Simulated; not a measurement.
**BaO (rocksalt): zero-pressure volume and bulk modulus with BLYP + D3(BJ)**

Aim: take the cell of BaO (rocksalt) to zero pressure with BLYP + D3(BJ), then fit an equation of state.

Computed with an electronic-structure code (DFT BLYP + D3(BJ), scalar-relativistic, plane waves, PAW, unless a step's input says otherwise).

**Measured values to compare with.**

From a printed reference work, textbook, for a bulk crystal of BaO: lattice constant a 5.539 Å.

The runs below are set against these values where they give the same quantity.

### 1 The system as given

The structure is cubic, space group Fm-3m (No. 225). Conventional cell: a = 5.500 Å, b = 5.500 Å, c = 5.500 Å, α = 90.00°, β = 90.00°, γ = 90.00°. Ba (site symmetry m-3m) has 6 O at 2.75 Å in its first shell of neighbours. Around O (site symmetry m-3m) lie 6 Ba at 2.75 Å.

Structure file:

```
Ba O
1.0
     0.00000    2.75000    2.75000
     2.75000    0.00000    2.75000
     2.75000    2.75000    0.00000
Ba O
1 1
Direct
  0.50000 0.50000 0.50000
  0.00000 0.00000 0.00000
```

An earlier run on this cell at PBE gave 3.02 GPa at 20.797 Å³/atom (8×8×8 mesh), gap on the mesh 1.97 eV. The cell is compressed at this level.

### 2 At the given cell

Input file input.yaml:

```yaml
crystal:
  lattice:
    - [0.0, 2.7500011019, 2.7500011019]
    - [2.7500011019, 0.0, 2.7500011019]
    - [2.7500011019, 2.7500011019, 0.0]
  atoms:
    - { symbol: Ba, position: [0.5, 0.5, 0.5] }
    - { symbol: O, position: [0.0, 0.0, 0.0] }
basis:
  ecutwfc: 420
  ecutrho_ratio: 4
kpoints:
  mp_grid: { grid: [8, 8, 8] }
hamiltonian:
  xc: blyp
  dispersion: d3bj
scf:
  occupations: { method: gaussian, width: 0.05 }
output:
  forces: true
  stress: true
  eigenvalues: true
```

Started as:

```
dft run input.yaml --threads 4 --pin off --max-ram 8192MiB --backend cpu --events-out ev --progress --plain --runs-dir out
```

Log (excerpt; [...] marks lines left out):

```text
Warning: RAYON_NUM_THREADS=4 ignored (pool sized by the plan → 4); use --threads N
[...]
Pseudopotentials: kind: paw
Pseudopotential: Ba, paw, valence charge 10, recommended cutoff 420 eV (normal), Ba.paw
Pseudopotential: O, paw, valence charge 6, recommended cutoff 420 eV (normal), O.paw
Functional definition: BLYP
[...]
Crystal: 2 atoms, lattice volume = 41.594 Å³
Basis set: ecut = 420 eV, 869 PW (Γ), exchange–correlation on 54×54×54 points (8 copies of the dense FFT grid, shifted against one another)
Bands: 12, of which v1, the nominal top of the filled ones, is band 8 counted from 1 (7 counted from 0)
Symmetry: 48 space group operations
Space group: Fm-3m (ITA 225), of the structure as read, at distance tolerance 3.5e-5 Å
k-points: 29 of 512
[...]
SCF iter   1: F=—  HF=-6541.590391 eV  |F-HF|=—  |Δ(HF+E_count)|=         —  Δρ=1.70e-2  dr2=1.04e-1  ethr=1.77e-3  ⟨swp⟩=7.9  Hψ=2809  notcnv=0
[...]
SCF iter   6: F=-6541.570254 eV  HF=-6541.570254 eV  |F-HF|=1.90e-9  |Δ(HF+E_count)|=   2.46e-7  Δρ=3.19e-6  dr2=3.05e-9  ethr=6.25e-10  ⟨swp⟩=6.5  Hψ=1956  notcnv=0
[...]
SCF converged after 6 iterations
Free energy (F): -6541.570254 eV
[...]
E sigma→0 (E₀):  -6541.570254 eV
Fermi energy:    10.302319 eV
[...]
--- Forces (eV/Å), atoms counted from 1 ---
  atom   1  Ba     0.00000000     0.00000000    -0.00000000
  atom   2  O     -0.00000000    -0.00000000    -0.00000000
[...]
--- Stress (GPa, compression-positive) ---
        1.744325      -0.000000      -0.000000
        0.000000       1.744325      -0.000000
       -0.000000      -0.000000       1.744325
  P = ⅓ Tr σ = 1.7443 GPa (17.443 kbar)
--- Band table (eV; the first three rows and the last of 29) ---
  k-point 0: bands = ["-16.6560", "-5.7592", "-1.0905", "-1.0905", "-1.0905", "8.7352", "8.7352", "8.7352", "13.1432", "14.0354", "14.0354", "14.0354"]
[...]
```

Wall time 0.61 s (4 threads of Arm Neoverse V1, shared host); peak memory 0.3 GiB.

Result: volume 20.797 Å³/atom, pressure 1.74 GPa, gap on the mesh 2.11 eV.

### 3 Stepping to 21.039 Å³/atom

input.yaml: that of step 2 with these lines changed.

```diff
@@ -2,5 +2,5 @@
   lattice:
-    - [0.0, 2.7500011019, 2.7500011019]
-    - [2.7500011019, 0.0, 2.7500011019]
-    - [2.7500011019, 2.7500011019, 0.0]
+    - [0.0, 2.7606198162, 2.7606198162]
+    - [2.7606198162, 0.0, 2.7606198162]
+    - [2.7606198162, 2.7606198162, 0.0]
   atoms:
```

Started as:

```
dft run input.yaml --threads 4 --pin off --max-ram 8192MiB --backend cpu --events-out ev --progress --plain --runs-dir out
```

Log (excerpt; [...] marks lines left out):

```text
Warning: RAYON_NUM_THREADS=4 ignored (pool sized by the plan → 4); use --threads N
[...]
[... 4 set-up lines as earlier in the session ...]
[...]
Crystal: 2 atoms, lattice volume = 42.077 Å³
Basis set: ecut = 420 eV, 869 PW (Γ), exchange–correlation on 54×54×54 points (8 copies of the dense FFT grid, shifted against one another)
Bands: 12, of which v1, the nominal top of the filled ones, is band 8 counted from 1 (7 counted from 0)
[... 2 set-up lines as earlier in the session ...]
k-points: 29 of 512
[...]
SCF iter   1: F=—  HF=-6541.594030 eV  |F-HF|=—  |Δ(HF+E_count)|=         —  Δρ=1.69e-2  dr2=1.05e-1  ethr=1.77e-3  ⟨swp⟩=8.0  Hψ=2796  notcnv=0
[...]
SCF iter   6: F=-6541.574085 eV  HF=-6541.574085 eV  |F-HF|=3.37e-10  |Δ(HF+E_count)|=   9.91e-8  Δρ=7.14e-7  dr2=1.35e-10  ethr=4.29e-10  ⟨swp⟩=3.4  Hψ=1489  notcnv=0
[...]
SCF converged after 6 iterations
Free energy (F): -6541.574085 eV
[...]
E sigma→0 (E₀):  -6541.574085 eV
Fermi energy:    10.158234 eV
[...]
--- Forces (eV/Å), atoms counted from 1 ---
  atom   1  Ba     0.00000000     0.00000000     0.00000000
  atom   2  O     -0.00000000     0.00000000    -0.00000000
[...]
--- Stress (GPa, compression-positive) ---
        0.827086      -0.000000       0.000000
       -0.000000       0.827086       0.000000
        0.000000       0.000000       0.827086
  P = ⅓ Tr σ = 0.8271 GPa (8.271 kbar)
--- Band table (eV; the first three rows and the last of 29) ---
  k-point 0: bands = ["-16.8171", "-5.8864", "-1.2751", "-1.2751", "-1.2751", "8.6063", "8.6063", "8.6063", "12.9281", "13.8777", "13.8777", "13.8777"]
[...]
```

It took 0.65 s on 4 threads of Arm Neoverse V1, shared host; peak memory 0.3 GiB.

Result: volume 21.039 Å³/atom, pressure 0.83 GPa, gap on the mesh 2.15 eV.

### 4 Stepping to 21.271 Å³/atom

input.yaml: that of step 3 with these lines changed.

```diff
@@ -2,5 +2,5 @@
   lattice:
-    - [0.0, 2.7606198162, 2.7606198162]
-    - [2.7606198162, 0.0, 2.7606198162]
-    - [2.7606198162, 2.7606198162, 0.0]
+    - [0.0, 2.7707307372, 2.7707307372]
+    - [2.7707307372, 0.0, 2.7707307372]
+    - [2.7707307372, 2.7707307372, 0.0]
   atoms:
```

Started as:

```
dft run input.yaml --threads 4 --pin off --max-ram 8192MiB --backend cpu --events-out ev --progress --plain --runs-dir out
```

Log (excerpt; [...] marks lines left out):

```text
Warning: RAYON_NUM_THREADS=4 ignored (pool sized by the plan → 4); use --threads N
[...]
[... 4 set-up lines as earlier in the session ...]
[...]
Crystal: 2 atoms, lattice volume = 42.542 Å³
Basis set: ecut = 420 eV, 869 PW (Γ), exchange–correlation on 54×54×54 points (8 copies of the dense FFT grid, shifted against one another)
Bands: 12, of which v1, the nominal top of the filled ones, is band 8 counted from 1 (7 counted from 0)
[... 2 set-up lines as earlier in the session ...]
k-points: 29 of 512
[...]
SCF iter   1: F=—  HF=-6541.595032 eV  |F-HF|=—  |Δ(HF+E_count)|=         —  Δρ=1.66e-2  dr2=1.03e-1  ethr=1.77e-3  ⟨swp⟩=8.1  Hψ=2783  notcnv=0
[...]
SCF iter   6: F=-6541.575371 eV  HF=-6541.575371 eV  |F-HF|=3.00e-9  |Δ(HF+E_count)|=   3.29e-7  Δρ=4.29e-6  dr2=5.67e-9  ethr=6.25e-10  ⟨swp⟩=6.6  Hψ=2018  notcnv=0
[...]
SCF converged after 6 iterations
Free energy (F): -6541.575371 eV
[...]
E sigma→0 (E₀):  -6541.575371 eV
Fermi energy:    10.023592 eV
[...]
--- Forces (eV/Å), atoms counted from 1 ---
  atom   1  Ba     0.00000000    -0.00000000    -0.00000000
  atom   2  O     -0.00000000     0.00000000     0.00000000
[...]
--- Stress (GPa, compression-positive) ---
        0.001064      -0.000000      -0.000000
        0.000000       0.001064       0.000000
       -0.000000      -0.000000       0.001064
  P = ⅓ Tr σ = 0.0011 GPa (0.011 kbar)
--- Band table (eV; the first three rows and the last of 29) ---
  k-point 0: bands = ["-16.9694", "-6.0053", "-1.4489", "-1.4489", "-1.4489", "8.4856", "8.4856", "8.4856", "12.7268", "13.7294", "13.7294", "13.7294"]
[...]
```

It took 0.65 s on 4 threads of Arm Neoverse V1, shared host; peak memory 0.3 GiB.

Result: volume 21.271 Å³/atom, pressure 0.00 GPa, gap on the mesh 2.18 eV.

### 5 Volume × 0.98 of the new zero

input.yaml: that of step 4 with these lines changed.

```diff
@@ -2,5 +2,5 @@
   lattice:
-    - [0.0, 2.7707307372, 2.7707307372]
-    - [2.7707307372, 0.0, 2.7707307372]
-    - [2.7707307372, 2.7707307372, 0.0]
+    - [0.0, 2.7521346686, 2.7521346686]
+    - [2.7521346686, 0.0, 2.7521346686]
+    - [2.7521346686, 2.7521346686, 0.0]
   atoms:
```

Started as:

```
dft run input.yaml --threads 4 --pin off --max-ram 8192MiB --backend cpu --events-out ev --progress --plain --runs-dir out
```

Log (excerpt; [...] marks lines left out):

```text
Warning: RAYON_NUM_THREADS=4 ignored (pool sized by the plan → 4); use --threads N
[...]
[... 4 set-up lines as earlier in the session ...]
[...]
Crystal: 2 atoms, lattice volume = 41.691 Å³
Basis set: ecut = 420 eV, 869 PW (Γ), exchange–correlation on 54×54×54 points (8 copies of the dense FFT grid, shifted against one another)
Bands: 12, of which v1, the nominal top of the filled ones, is band 8 counted from 1 (7 counted from 0)
[... 2 set-up lines as earlier in the session ...]
k-points: 29 of 512
[...]
SCF iter   1: F=—  HF=-6541.591394 eV  |F-HF|=—  |Δ(HF+E_count)|=         —  Δρ=1.69e-2  dr2=1.04e-1  ethr=1.77e-3  ⟨swp⟩=7.9  Hψ=2809  notcnv=0
[...]
SCF iter   6: F=-6541.571296 eV  HF=-6541.571296 eV  |F-HF|=1.62e-9  |Δ(HF+E_count)|=   2.29e-7  Δρ=2.85e-6  dr2=2.36e-9  ethr=6.25e-10  ⟨swp⟩=6.5  Hψ=1954  notcnv=0
[...]
SCF converged after 6 iterations
Free energy (F): -6541.571296 eV
[...]
E sigma→0 (E₀):  -6541.571296 eV
Fermi energy:    10.273272 eV
[...]
--- Forces (eV/Å), atoms counted from 1 ---
  atom   1  Ba     0.00000000    -0.00000000     0.00000000
  atom   2  O     -0.00000000     0.00000000     0.00000000
[...]
--- Stress (GPa, compression-positive) ---
        1.556113       0.000000       0.000000
        0.000000       1.556113       0.000000
       -0.000000      -0.000000       1.556113
  P = ⅓ Tr σ = 1.5561 GPa (15.561 kbar)
--- Band table (eV; the first three rows and the last of 29) ---
  k-point 0: bands = ["-16.6885", "-5.7850", "-1.1277", "-1.1277", "-1.1277", "8.7091", "8.7091", "8.7091", "13.0997", "14.0035", "14.0035", "14.0035"]
[...]
```

Run time: 0.62 s. Hardware: 4 threads of Arm Neoverse V1, shared host; peak memory 0.31 GiB.

In short: volume 20.845 Å³/atom, pressure 1.56 GPa, mesh gap 2.11 eV.

### 6 Volume × 1.02 of the new zero

input.yaml: that of step 5 with these lines changed.

```diff
@@ -2,5 +2,5 @@
   lattice:
-    - [0.0, 2.7521346686, 2.7521346686]
-    - [2.7521346686, 0.0, 2.7521346686]
-    - [2.7521346686, 2.7521346686, 0.0]
+    - [0.0, 2.7890804821, 2.7890804821]
+    - [2.7890804821, 0.0, 2.7890804821]
+    - [2.7890804821, 2.7890804821, 0.0]
   atoms:
```

Started as:

```
dft run input.yaml --threads 4 --pin off --max-ram 8192MiB --backend cpu --events-out ev --progress --plain --runs-dir out
```

Log (excerpt; [...] marks lines left out):

```text
Warning: RAYON_NUM_THREADS=4 ignored (pool sized by the plan → 4); use --threads N
[...]
[... 4 set-up lines as earlier in the session ...]
[...]
Crystal: 2 atoms, lattice volume = 43.392 Å³
Basis set: ecut = 420 eV, 869 PW (Γ), exchange–correlation on 54×54×54 points (8 copies of the dense FFT grid, shifted against one another)
Bands: 12, of which v1, the nominal top of the filled ones, is band 8 counted from 1 (7 counted from 0)
[... 2 set-up lines as earlier in the session ...]
k-points: 29 of 512
[...]
SCF iter   1: F=—  HF=-6541.591007 eV  |F-HF|=—  |Δ(HF+E_count)|=         —  Δρ=1.67e-2  dr2=1.06e-1  ethr=1.77e-3  ⟨swp⟩=7.8  Hψ=2763  notcnv=0
[...]
SCF iter   6: F=-6541.571635 eV  HF=-6541.571635 eV  |F-HF|=8.64e-11  |Δ(HF+E_count)|=   5.68e-8  Δρ=3.72e-7  dr2=3.02e-11  ethr=1.22e-10  ⟨swp⟩=3.0  Hψ=1467  notcnv=0
[...]
SCF converged after 6 iterations
Free energy (F): -6541.571635 eV
[...]
E sigma→0 (E₀):  -6541.571635 eV
Fermi energy:    9.784399 eV
[...]
--- Forces (eV/Å), atoms counted from 1 ---
  atom   1  Ba     0.00000000     0.00000000     0.00000000
  atom   2  O     -0.00000000     0.00000000    -0.00000000
[...]
--- Stress (GPa, compression-positive) ---
       -1.391106      -0.000000       0.000000
        0.000000      -1.391106      -0.000000
       -0.000000      -0.000000      -1.391106
  P = ⅓ Tr σ = -1.3911 GPa (-13.911 kbar)
--- Band table (eV; the first three rows and the last of 29) ---
  k-point 0: bands = ["-17.2425", "-6.2154", "-1.7589", "-1.7589", "-1.7589", "8.2715", "8.2715", "8.2715", "12.3699", "13.4648", "13.4648", "13.4648"]
[...]
```

Wall time 0.63 s (4 threads of Arm Neoverse V1, shared host); peak memory 0.3 GiB.

This gives: volume 21.696 Å³/atom, pressure -1.39 GPa, mesh gap 2.24 eV.

### 7 Volume × 0.96 of the new zero

input.yaml: that of step 6 with these lines changed.

```diff
@@ -2,5 +2,5 @@
   lattice:
-    - [0.0, 2.7890804821, 2.7890804821]
-    - [2.7890804821, 0.0, 2.7890804821]
-    - [2.7890804821, 2.7890804821, 0.0]
+    - [0.0, 2.7332838395, 2.7332838395]
+    - [2.7332838395, 0.0, 2.7332838395]
+    - [2.7332838395, 2.7332838395, 0.0]
   atoms:
```

Started as:

```
dft run input.yaml --threads 4 --pin off --max-ram 8192MiB --backend cpu --events-out ev --progress --plain --runs-dir out
```

Log (excerpt; [...] marks lines left out):

```text
Warning: RAYON_NUM_THREADS=4 ignored (pool sized by the plan → 4); use --threads N
[...]
[... 4 set-up lines as earlier in the session ...]
[...]
Crystal: 2 atoms, lattice volume = 40.840 Å³
Basis set: ecut = 420 eV, 821 PW (Γ), exchange–correlation on 54×54×54 points (8 copies of the dense FFT grid, shifted against one another)
Bands: 12, of which v1, the nominal top of the filled ones, is band 8 counted from 1 (7 counted from 0)
[... 1 set-up line as earlier in the session ...]
Space group: Fm-3m (ITA 225), of the structure as read, at distance tolerance 3.4e-5 Å
k-points: 29 of 512
[...]
SCF iter   1: F=—  HF=-6541.579281 eV  |F-HF|=—  |Δ(HF+E_count)|=         —  Δρ=1.73e-2  dr2=1.05e-1  ethr=1.77e-3  ⟨swp⟩=8.0  Hψ=2834  notcnv=0
[...]
SCF iter   6: F=-6541.558613 eV  HF=-6541.558613 eV  |F-HF|=1.78e-9  |Δ(HF+E_count)|=   2.37e-7  Δρ=3.52e-6  dr2=3.48e-9  ethr=6.25e-10  ⟨swp⟩=6.6  Hψ=1932  notcnv=0
[...]
SCF converged after 6 iterations
Free energy (F): -6541.558613 eV
[...]
E sigma→0 (E₀):  -6541.558613 eV
Fermi energy:    10.533447 eV
[...]
--- Forces (eV/Å), atoms counted from 1 ---
  atom   1  Ba     0.00000000    -0.00000000     0.00000000
  atom   2  O     -0.00000000     0.00000000    -0.00000000
[...]
--- Stress (GPa, compression-positive) ---
        3.296759      -0.000000      -0.000000
        0.000000       3.296759       0.000000
        0.000000       0.000000       3.296759
  P = ⅓ Tr σ = 3.2968 GPa (32.968 kbar)
--- Band table (eV; the first three rows and the last of 29) ---
  k-point 0: bands = ["-16.3997", "-5.5538", "-0.7949", "-0.7949", "-0.7949", "8.9435", "8.9435", "8.9435", "13.4895", "14.2877", "14.2877", "14.2877"]
[...]
```

Wall time 0.64 s (4 threads of Arm Neoverse V1, shared host); peak memory 0.3 GiB.

In short: volume 20.420 Å³/atom, pressure 3.30 GPa, gap on the mesh 2.04 eV.

### 8 Volume × 1.04 of the new zero

input.yaml: that of step 7 with these lines changed.

```diff
@@ -2,5 +2,5 @@
   lattice:
-    - [0.0, 2.7332838395, 2.7332838395]
-    - [2.7332838395, 0.0, 2.7332838395]
-    - [2.7332838395, 2.7332838395, 0.0]
+    - [0.0, 2.8071919018, 2.8071919018]
+    - [2.8071919018, 0.0, 2.8071919018]
+    - [2.8071919018, 2.8071919018, 0.0]
   atoms:
```

Started as:

```
dft run input.yaml --threads 4 --pin off --max-ram 8192MiB --backend cpu --events-out ev --progress --plain --runs-dir out
```

Log (excerpt; [...] marks lines left out):

```text
Warning: RAYON_NUM_THREADS=4 ignored (pool sized by the plan → 4); use --threads N
[...]
[... 4 set-up lines as earlier in the session ...]
[...]
Crystal: 2 atoms, lattice volume = 44.243 Å³
Basis set: ecut = 420 eV, 893 PW (Γ), exchange–correlation on 54×54×54 points (8 copies of the dense FFT grid, shifted against one another)
Bands: 12, of which v1, the nominal top of the filled ones, is band 8 counted from 1 (7 counted from 0)
[... 2 set-up lines as earlier in the session ...]
k-points: 29 of 512
[...]
SCF iter   1: F=—  HF=-6541.579955 eV  |F-HF|=—  |Δ(HF+E_count)|=         —  Δρ=1.65e-2  dr2=1.07e-1  ethr=1.77e-3  ⟨swp⟩=8.2  Hψ=2783  notcnv=0
[...]
SCF iter   6: F=-6541.560777 eV  HF=-6541.560777 eV  |F-HF|=1.08e-10  |Δ(HF+E_count)|=   6.22e-8  Δρ=3.69e-7  dr2=3.09e-11  ethr=1.42e-10  ⟨swp⟩=3.1  Hψ=1494  notcnv=0
[...]
SCF converged after 6 iterations
Free energy (F): -6541.560777 eV
[...]
E sigma→0 (E₀):  -6541.560777 eV
Fermi energy:    9.555170 eV
[...]
--- Forces (eV/Å), atoms counted from 1 ---
  atom   1  Ba     0.00000000    -0.00000000     0.00000000
  atom   2  O     -0.00000000     0.00000000    -0.00000000
[...]
--- Stress (GPa, compression-positive) ---
       -2.634790       0.000000       0.000000
       -0.000000      -2.634790       0.000000
        0.000000      -0.000000      -2.634790
  P = ⅓ Tr σ = -2.6348 GPa (-26.348 kbar)
--- Band table (eV; the first three rows and the last of 29) ---
  k-point 0: bands = ["-17.5083", "-6.4162", "-2.0585", "-2.0585", "-2.0585", "8.0656", "8.0656", "8.0656", "12.0279", "13.2092", "13.2092", "13.2092"]
[...]
```

Wall time 0.64 s (4 threads of Arm Neoverse V1, shared host); peak memory 0.3 GiB.

Result: volume 22.122 Å³/atom, pressure -2.63 GPa, mesh gap 2.29 eV.

### 9 Energy and pressure against volume

Energies have the smearing extrapolated to zero and count from the lowest point.

| volume (Å³/atom) | energy (meV/atom) | pressure (GPa) |
| --- | --- | --- |
| 20.420 | 8.38 | 3.30 |
| 20.845 | 2.04 | 1.56 |
| 21.271 | 0.00 | 0.00 |
| 21.696 | 1.87 | -1.39 |
| 22.122 | 7.30 | -2.63 |

volume (Å³/atom), energy (meV/atom) and a bar:
```
    20.42        8.4 ##############################
    20.85        2.0 #######
    21.27        0.0 
    21.70        1.9 #######
    22.12        7.3 ##########################
```

### 10 Outcome

```
         quantity           value
               V0  21.273 Å³/atom
               B0          74 GPa
  gap on the mesh         2.18 eV
dispersion energy   -555 meV/atom
      time in all           4.4 s
```

BLYP + D3(BJ) puts the minimum at 21.27 Å³/atom, +2.3 % from the cell given, which stood at 3.0 GPa under PBE, with a bulk modulus of 74 GPa. A measured lattice constant a of BaO is 5.539 Å (a printed reference work, textbook); the calculated 5.541 Å misses it by 0.0 %. The calculation is for 0 K without zero-point motion. The PAW datasets were made for PBE.
